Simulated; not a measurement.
Computed with an electronic-structure code, DFT PBE, scalar-relativistic, plane waves, PAW. Cutoff 420 eV, Γ-centred meshes of about 0.25 Å⁻¹ or finer for metals and 0.3 Å⁻¹ for insulators (2π included), Gaussian smearing. No spin polarisation.

This relaxed GaP₂ cell comes from a structure search over trial cells.

```yaml
crystal:
  lattice:
    - [4.96015, 0.00000, 0.00000]
    - [0.00000, 6.12563, 0.00000]
    - [0.00000, 0.00000, 3.64092]
  atoms:
    - { symbol: Ga, position: [0.50000, 0.00000, 0.50000] }
    - { symbol: Ga, position: [0.00000, 0.50000, 0.00000] }
    - { symbol: P, position: [0.16578, 0.10692, 0.00000] }
    - { symbol: P, position: [0.83422, 0.89308, 0.00000] }
    - { symbol: P, position: [0.66578, 0.39308, 0.50000] }
    - { symbol: P, position: [0.33422, 0.60692, 0.50000] }
```

Question: Does it survive phonon and random-displacement tests?

Answer: As far as tested, yes. The phonons on a 2×1×2 q mesh of the computed 6-atom cell show no imaginary mode. (Phonon run: 6×6×8 k mesh, Gaussian smearing of 0.10 eV.) After random moves of the atoms it relaxes back. The optical modes at Γ run from 73 to 498 cm⁻¹. The cell is of the marcasite type. Around Ga lie 6 P at 2.54–2.55 Å; P is surrounded by 1 P at 2.10 Å and 3 Ga at 2.54–2.55 Å.

Phonons of metals hang on the k mesh and the smearing.

Wall times, where recorded: PBE cell relaxation (6 atoms), 43 s on one thread; PBE phonon run, 2.5 min on 3 threads. They ran on Intel Xeon 6975P-C (Granite Rapids). This isn't a like-for-like benchmark. The hosts were shared, so the times are rough. The program was a development build.
